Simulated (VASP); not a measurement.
# Results of a VASP single-point calculation on InP (strained wurtzite)

POSCAR

```
In P
 1.0000000000000000
     4.1702585896824109    0.0000000000288674    0.0000000000000000
    -2.0851292948662055    3.6115498790007994    0.0000000000000000
     0.0000000000000000    0.0000000000000000    7.1186748837999998
 In  P
   2   2
Cartesian
 -0.0000000000166669  2.4076999193434889  0.0196721946603102
  2.0851292948328721  1.2038499596861783  3.5790096365603099
 -0.0000000000166669  2.4076999193434889  2.6498308867646898
  2.0851292948328721  1.2038499596861783  6.2091683286646893
```

```json
{
  "gap between bands v and c": "0.29 eV",
  "least direct gap": "0.29 eV",
  "largest force": "0.01 eV/Å"
}
```

Band v is the last that the valence electrons fill when counted band by band, and c is the next. Levels in eV from the top of v:

```tsv
point	v−1	v	c	c+1
Γ	0.00	0.00	0.29	1.40
M	-1.89	-0.96	1.99	2.23
K	-2.42	-2.26	2.53	3.85
A	-0.47	-0.47	1.80	1.80
L	-1.60	-1.60	1.56	1.56
H	-1.53	-1.53	2.20	2.20
```

Task: Which of these levels of theory gave these results?
A. PBEsol
B. PBE
C. PBE with spin–orbit coupling
D. r²SCAN
E. HSE06
F. PBE0
G. LDA

Result: B.

The INCAR was:

```
LWAVE = .FALSE.
ENCUT = 520
NSW = 0
GGA = PE
LASPH = .TRUE.
SIGMA = 0.02
PREC = Accurate
IBRION = -1
LREAL = .FALSE.
ISIF = 2
NELM = 120
NBANDS = 26
LCHARG = .FALSE.
EDIFF = 1E-7
ISMEAR = -1
```

Run time: the PBE single point behind this (4 atoms in its input) needed 2.4 min of wall time on one MPI rank of Intel Xeon Platinum 8488C. Launch command: `mpirun -np 1 vasp_std`. The host was shared, so the time is rough.
